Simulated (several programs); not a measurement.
# GaAs (wurtzite) from semi-empirical methods to plane-wave DFT

GaAs built on the wurtzite prototype, relaxed with r2SCAN in the unnamed code, was computed with several methods. Space group P6_3mc (No. 186), hexagonal; a = 3.994 Å, c = 6.585 Å in the conventional setting, 22.75 Å³ an atom. Around Ga lie 4 As at 2.45–2.46 Å; around As lie 4 Ga at 2.45–2.46 Å. No spin polarisation and no zero-point or thermal motion; the cell was built from a prototype and may be hypothetical.

```cif
data_structure
_symmetry_space_group_name_H-M 'P6_3mc'
_symmetry_Int_Tables_number 186
_cell_length_a 3.9944
_cell_length_b 3.9944
_cell_length_c 6.5846
_cell_angle_alpha 90.000
_cell_angle_beta 90.000
_cell_angle_gamma 120.000
_cell_volume 90.98
loop_
_atom_site_label
_atom_site_type_symbol
_atom_site_symmetry_multiplicity
_atom_site_Wyckoff_symbol
_atom_site_fract_x
_atom_site_fract_y
_atom_site_fract_z
_atom_site_occupancy
Ga1 Ga 2 b 0.33333 0.66667 0.00059 1
As1 As 2 b 0.33333 0.66667 0.37441 1
```

Gaps and times are for a single point on this cell; volume and bulk modulus come from each method's own relaxation or energy curve at fixed shape, which is too stiff where a cell has free coordinates or axes. Times are rough, from shared hosts (AMD EPYC 7R43 64-Core Processor; Arm Neoverse N1). A double dagger marks a value from a curve with shape and coordinates held. PM6 (MOPAC), PM7 (MOPAC), GFN1-xTB (tblite), GFN2-xTB (tblite) treat a cluster of cells at its zone centre, which samples few k points: where these miss a band edge, the gap comes out too large for that reason alone. Gaps from k meshes are read at a limited set of points (mesh, symmetry points, PBE's band edges), so each method's own least gap may be somewhat smaller. Force fields have no electrons; where one was fitted to this phase, its volume and modulus reflect the fit. xTB and the PM methods were fitted mostly to molecules, and can miss a solid's gap by electronvolts. Minimal bases can be far off for gaps. Times of the plane-wave ladder aren't listed, since it ran on unlike processors and cards. GLLB-SC's gap includes the derivative discontinuity. G0W0 is at finite bands, cutoff and mesh. d marks a direct gap, i an indirect one (no mark: not told apart), a dash a value that wasn't computed or didn't pass its checks.

```csv
method,kind,gap (eV),own volume (Å³/atom),bulk modulus (GPa),atoms computed,processor time
GaAs.bop.table (LAMMPS),force field,–,22.71,75‡,4,–
light PBE (260 eV and a coarse mesh),light plane-wave,0.43 d,–,–,4,4.8 s
GFN1-xTB (tblite),tight binding,0.55,–,–,cluster,–
GFN2-xTB (tblite),tight binding,2.75,–,–,cluster,–
PBE/SZV (CP2K),small basis,0.73 d,24.77‡,62‡,4,–
PM7 (MOPAC),semi-empirical,5.41,22.56‡,116‡,cluster,–
PBE,semilocal,0.47 d,23.69,59‡,4,–
PBE/single zeta (GPAW),small basis,0.44 d,–,–,4,–
PBE/DZVP (CP2K),small basis,0.44 d,24.06‡,59‡,4,–
GLLB-SC (GPAW),model potential,0.97,–,–,4,–
r2SCAN,semilocal,0.97 d,22.75,72‡,4,–
PM6 (MOPAC),semi-empirical,2.64,–,–,cluster,–
G0W0@PBE (140 eV screening cutoff),many-body,1.17,–,–,4,–
```

Against r2SCAN (0.97 eV) and with closed or daggered gaps left aside, the nearest gap at the points sampled is that of GLLB-SC (GPAW) (0.00 eV) and the farthest that of PM7 (MOPAC) (+4.44 eV). r2SCAN is only a yardstick of convenience: semilocal gaps usually lie below measured ones, which GLLB-SC and hybrids aim to mend.

Volumes against r2SCAN's: GaAs.bop.table (LAMMPS) -0.1 %, PBE +4.1 %.

Spin-orbit coupling is left out.
